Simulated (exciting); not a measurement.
# AgPd (P4/mmm) in exciting: notebook, part 2 of 2

exciting sodium.

### Step 4. Electric field gradients, PW91+D2, spin-orbit coupling, no magnetisation

File input.xml:

```xml
<input>
  <title>AgPd</title>
  <structure speciespath="./" tshift="false" cartesian="true">
    <crystal scale="1.88972612463">
      <basevect>2.842560000000 0.000000000000 0.000000000000</basevect>
      <basevect>0.000000000000 2.842560000000 0.000000000000</basevect>
      <basevect>0.000000000000 0.000000000000 4.074530000000</basevect>
    </crystal>
    <species speciesfile="Ag.xml" rmt="2.3">
      <atom coord="2.685829946408 2.685829946408 3.849872893286"/>
    </species>
    <species speciesfile="Pd.xml" rmt="2.3">
      <atom coord="0.000000000000 0.000000000000 0.000000000000"/>
    </species>
  </structure>
  <groundstate do="fromscratch" ngridk="9 9 7" rgkmax="9" gmaxvr="14" lmaxapw="10" lmaxmat="10" lmaxvr="8" stype="Fermi Dirac" swidth="0.00367493" nempty="54" ValenceRelativity="iora*" epsengy="1e-05" epspot="1e-05" maxscl="60" tforce="true" outputlevel="normal">
    <libxc exchange="XC_GGA_X_PW91" correlation="XC_GGA_C_PW91"/>
    <spin spinorb="true"/>
  </groundstate>
  <properties>
    <EFG/>
    <mossbauer/>
    <DFTD2/>
  </properties>
</input>
```

Potentials or basis: all-electron LAPW+lo, shipped species files, valence relativity iora*.

Launch:

```sh
> OMP_NUM_THREADS=1 exciting_smp
```

INFO.OUT:

```text
================================================================================
EXCITING SODIUM started
All units are atomic (Hartree, Bohr, etc.)
================================================================================

********************************************************************************
* Ground-state run starting from atomic densities                              *
********************************************************************************

++++++++++++++++++++++++++++++++++++++++++++++++++++++++++++++++++++++++++++++++
+ Starting initialization                                                      +
++++++++++++++++++++++++++++++++++++++++++++++++++++++++++++++++++++++++++++++++

 Lattice vectors (cartesian) :
      5.3716598928      0.0000000000      0.0000000000
      0.0000000000      5.3716598928      0.0000000000
      0.0000000000      0.0000000000      7.6997457866

 Reciprocal lattice vectors (cartesian) :
      1.1696915725      0.0000000000      0.0000000000
      0.0000000000      1.1696915725      0.0000000000
      0.0000000000      0.0000000000      0.8160250327
[... 842 lines left out ...]
+ Self-consistent loop stopped                                                 +
++++++++++++++++++++++++++++++++++++++++++++++++++++++++++++++++++++++++++++++++
 STATE.OUT is written

--------------------------------------------------------------------------------
- Writing atomic positions and forces                                          -
--------------------------------------------------------------------------------

 Atomic positions (cartesian) :
 atom     1  Ag  :     2.68582995    2.68582995    3.84987289
 atom     2  Pd  :     0.00000000    0.00000000    0.00000000

 Total atomic forces including IBS (cartesian) :
 atom     1  Ag  :     0.00000000    0.00000000    0.00000000
 atom     2  Pd  :     0.00000000    0.00000000    0.00000000

 Atomic force components including IBS (cartesian) :
 atom     1  Ag  :    -0.00000000    0.00000000    0.00000000   HF force
                 :    -0.00000000    0.00000000    0.00000000   core correction
                 :    -0.00000000    0.00000000    0.00000000   IBS correction
 atom     2  Pd  :     0.00000000    0.00000000    0.00000000   HF force
                 :     0.00000000    0.00000000    0.00000000   core correction
                 :     0.00000000    0.00000000    0.00000000   IBS correction

********************************************************************************
* Groundstate module stopped                                                   *
********************************************************************************

--------------------------------------------------------------------------------
- CAUTION! Warnings have been written in file WARNING.OUT !                    -
--------------------------------------------------------------------------------
================================================================================
| EXCITING SODIUM stopped                                                      =
================================================================================
```

Wall time 5.2 min (1 thread of Arm Neoverse V2, shared host); peak memory 0.15 GiB.

What came out:

```
Band gap on the k mesh                            : none (metal or under the smearing width)
All electrons inside the program's atomic spheres : Ag 45.25; Pd 44.26 (radii Ag 2.3, Pd 2.3 bohr)
Dispersion energy per atom                        : -0.583 eV
Density of states at the Fermi level              : 1.01 states/eV per cell
```

Electric field gradients, principal values (1e21 V/m²):
```
atom    Vxx    Vyy     Vzz     η
1 Ag  0.715  0.715  -1.430  0.00
2 Pd  0.964  0.964  -1.928  0.00
```

Caveat: the field gradient of a metal still moves by tens of percent with the k mesh; total energies with spin-orbit coupling aren't reliable in this program, so none is listed and the log's shouldn't be used; the dispersion energy is computed afterwards and isn't part of the total energy; EFG.OUT prints the tensor in atomic units and with the sign opposite to the usual one.

### Step 5. Overview

| task | level | spin | smearing | nempty | maxscl | rgkmax | other keys | gap on the mesh (eV) |
| --- | --- | --- | --- | --- | --- | --- | --- | --- |
| band structure | LDA+D2 | off | gaussian 0.05 eV | 18 | 100 | 8 | radialgridtype = expocubic; mixer = lin | none |
| band structure | XPBE | off | gaussian 0.01 eV | 18 | 60 | 8 | several, not listed | none |
| electric field gradients | PW91+D2 | SOC, no magnetisation | fermi-dirac 0.1 eV | 54 | 60 | 9 | - | none |

Alike in all rows: potentials or basis all-electron LAPW+lo, shipped species files, valence relativity iora*; cell as given; k mesh 9 × 9 × 7.

Caveats: the dispersion energy is computed afterwards and isn't part of the total energy (some runs); the tetrahedron DOS on this energy grid can lose part of the weight of narrow d or f bands (some runs); the field gradient of a metal still moves by tens of percent with the k mesh (some runs); EFG.OUT prints the tensor in atomic units and with the sign opposite to the usual one (some runs).

Compare energies only between runs with the same functional and basis.
